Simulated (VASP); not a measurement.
# Settings for GaAs: change of the density on joining parts

GaAs, F-43m (no. 216), 2 atoms in the cell. PBEsol, change of the density when parts are joined; PAW potentials As, Ga_d (PBE set). VASP 6.6.1.

Wanted: electrons moved within 0.01 per cell; change half way within 0.002 e/Å³.

Parts: the As atoms and the rest.

The series start from Cutoff ENCUT (eV): 500; k mesh: 7 × 7 × 7; PREC: Accurate. Each series keeps the choices made before it, and each single choice may use up half of a tolerance. Times cover all steps of a run.

## Cutoff ENCUT (eV)

| Cutoff ENCUT (eV) | Electrons moved (per cell) | Change half way, largest deviation (e/Å³) | Time (s) |
|---|---|---|---|
| 300 | 0.572 | 0.0007 | 8.6 |
| 400 | 0.572 | 0.0003 | 11 |
| 500 | 0.572 | 0.0001 | 14 |
| 700 (reference) | 0.572 | 0.0000 | 18 |

Chosen: 300, the loosest value from which every tighter one stays within half of the tolerance.

## k mesh

| k mesh | Electrons moved (per cell) | Change half way, largest deviation (e/Å³) | Time (s) |
|---|---|---|---|
| 3 × 3 × 3 | 0.678 | 0.0168 | 5.2 |
| 5 × 5 × 5 | 0.582 | 0.0024 | 5.9 |
| 7 × 7 × 7 | 0.572 | 0.0007 | 8.6 |
| 9 × 9 × 9 | 0.569 | 0.0001 | 8.0 |
| 12 × 12 × 12 (reference) | 0.569 | 0.0000 | 12 |

Chosen: 7 × 7 × 7.

## PREC

| PREC | Electrons moved (per cell) | Change half way, largest deviation (e/Å³) | Time (s) |
|---|---|---|---|
| Accurate | 0.572 | 0.0000 | 8.6 |
| Normal | 0.572 | 0.0000 | 5.6 |
| Single | 0.573 | 0.0000 | 5.3 |

Chosen: Accurate; Single would be accurate enough too and is faster here.

## All choices together

| Input | Electrons moved (per cell) | Change half way, largest deviation (e/Å³) | Time (s) |
|---|---|---|---|
| program defaults but ENCUT = 400, k points 0.5 per Å apart (naive) | 0.604 | 0.0056 | 4.0 |
| chosen settings | 0.572 | 0.0002 | 8.6 |
| reference settings throughout | 0.569 | 0.0000 | 36 |

The tolerance is met.

Values of the reference run: Change half way: 0.1451, -0.00861, 0.00791 e/Å³.

## The input

INCAR.step1:
```
SYSTEM = GaAs
PREC = Accurate
ENCUT = 300
EDIFF = 1E-6
ISMEAR = 0
SIGMA = 0.02
LASPH = .TRUE.
LREAL = .FALSE.
ALGO = Normal
NELM = 120
LWAVE = .FALSE.
LCHARG = .TRUE.
NBANDS = 16
KPAR = 2
GGA = PS
```

INCAR.step2, as INCAR.step1 but for:
```
- SIGMA = 0.02
- NBANDS = 16
+ SIGMA = 0.05
```

KPOINTS:
```
Automatic mesh
0
Gamma
  7 7 7
  0 0 0
```

POSCAR.step1:
```
GaAs
1.0
    0.0000000000      2.8268500000      2.8268500000
    2.8268500000      0.0000000000      2.8268500000
    2.8268500000      2.8268500000      0.0000000000
As Ga
1 1
Direct
    0.7500000000      0.7500000000      0.7500000000
    0.0000000000      0.0000000000      0.0000000000
```

POSCAR.step2:
```
As
1.0
    0.0000000000      2.8268500000      2.8268500000
    2.8268500000      0.0000000000      2.8268500000
    2.8268500000      2.8268500000      0.0000000000
As
1
Direct
    0.7500000000      0.7500000000      0.7500000000
```

POSCAR.step3:
```
Ga
1.0
    0.0000000000      2.8268500000      2.8268500000
    2.8268500000      0.0000000000      2.8268500000
    2.8268500000      2.8268500000      0.0000000000
Ga
1
Direct
    0.0000000000      0.0000000000      0.0000000000
```

Commands (each step's output is kept before the next begins):
```
cat potpaw_PBE.64/As/POTCAR potpaw_PBE.64/Ga_d/POTCAR > POTCAR
cp INCAR.step1 INCAR
cp POSCAR.step1 POSCAR
mpirun -np 2 vasp_std > vasp.out
cat potpaw_PBE.64/As/POTCAR > POTCAR
rm WAVECAR CHGCAR CHG
cp INCAR.step2 INCAR
cp POSCAR.step2 POSCAR
mpirun -np 2 vasp_std > vasp.out
cat potpaw_PBE.64/Ga_d/POTCAR > POTCAR
rm WAVECAR CHGCAR CHG
cp POSCAR.step3 POSCAR
mpirun -np 2 vasp_std > vasp.out
```

Limits: the parts are computed at the places that they have in the crystal, without relaxing.

The chosen input took VASP 6.6.1 8.6 s on 2 cores (Intel Xeon 6975P-C (Granite Rapids)), a shared host.

## An input that fails: ENCUT = 300 for the parts alone (steps 2 and 3), whose density grids then differ from the whole's

It ends without the result that was asked for.

Changes against the starting input:
```
(steps 2 and 3)
- ENCUT = 500
+ ENCUT = 300
```
